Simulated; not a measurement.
Level of theory: DFT PBE, scalar-relativistic, plane waves, PAW. All cells share a 420 eV cutoff and Γ-centred k meshes spaced at most about 0.3 Å⁻¹ (about 0.25 or finer for metals, 2π included). No spin polarisation.

All energies are static (0 K, no zero-point motion).

Problem. Order these relaxed structures of TaF4 by energy, lowest first, with the energy over the lowest of them.
1.

```cif
data_structure
_symmetry_space_group_name_H-M 'P4/mcc'
_symmetry_Int_Tables_number 124
_cell_length_a 6.0899
_cell_length_b 6.0899
_cell_length_c 5.1600
_cell_angle_alpha 90.000
_cell_angle_beta 90.000
_cell_angle_gamma 90.000
_cell_volume 191.37
loop_
_atom_site_label
_atom_site_type_symbol
_atom_site_symmetry_multiplicity
_atom_site_Wyckoff_symbol
_atom_site_fract_x
_atom_site_fract_y
_atom_site_fract_z
_atom_site_occupancy
Ta1 Ta 2 a 0.00000 0.00000 0.25000 1
F1 F 8 m 0.10547 0.25226 0.00000 1
```

2.

```cif
data_structure
_symmetry_space_group_name_H-M 'Pbam'
_symmetry_Int_Tables_number 55
_cell_length_a 5.6014
_cell_length_b 10.7965
_cell_length_c 2.8576
_cell_angle_alpha 90.000
_cell_angle_beta 90.000
_cell_angle_gamma 90.000
_cell_volume 172.82
loop_
_atom_site_label
_atom_site_type_symbol
_atom_site_symmetry_multiplicity
_atom_site_Wyckoff_symbol
_atom_site_fract_x
_atom_site_fract_y
_atom_site_fract_z
_atom_site_occupancy
Ta1 Ta 2 a 0.00000 0.00000 0.00000 1
F1 F 4 g 0.77595 0.40141 0.00000 1
F2 F 4 h 0.65557 0.61729 0.50000 1
```

3.

```cif
data_structure
_symmetry_space_group_name_H-M 'Im-3m'
_symmetry_Int_Tables_number 229
_cell_length_a 4.8387
_cell_length_b 4.8387
_cell_length_c 4.8387
_cell_angle_alpha 90.000
_cell_angle_beta 90.000
_cell_angle_gamma 90.000
_cell_volume 113.29
loop_
_atom_site_label
_atom_site_type_symbol
_atom_site_symmetry_multiplicity
_atom_site_Wyckoff_symbol
_atom_site_fract_x
_atom_site_fract_y
_atom_site_fract_z
_atom_site_occupancy
Ta1 Ta 2 a 0.00000 0.00000 0.00000 1
F1 F 8 c 0.25000 0.25000 0.75000 1
```

Solution. 2 (0 meV/atom), 1 (61 meV/atom), 3 (145 meV/atom). Forms: cell 2 Pbam; cell 1 P4/mcc; cell 3 Im-3m. Counting F atoms around Ta (those within 1.25 times the shortest such distance or 1.15 times the sum of covalent radii; a plus sign parts nearer from farther groups): cell 2 has Ta 2+4; cell 1 has Ta 8; cell 3 has Ta 8. All come from invented guesses.

No dispersion correction is applied, so the spacing and binding between layers, chains or molecules are poorly described (Pbam, P4/mcc), and this can change margins and order among such cells. Spin–orbit coupling, which can matter for Ta, is left out. In Im-3m an odd number of electrons in the primitive cell allows no gap without spin; a larger cell or a magnetic state could open one. A magnetic state wasn't ruled out in cells without spin, among them Im-3m. Cells relaxed within their symmetry can be saddle points. Some structure types and database cells were kept out of the candidates from the start, so a known form may be missing.
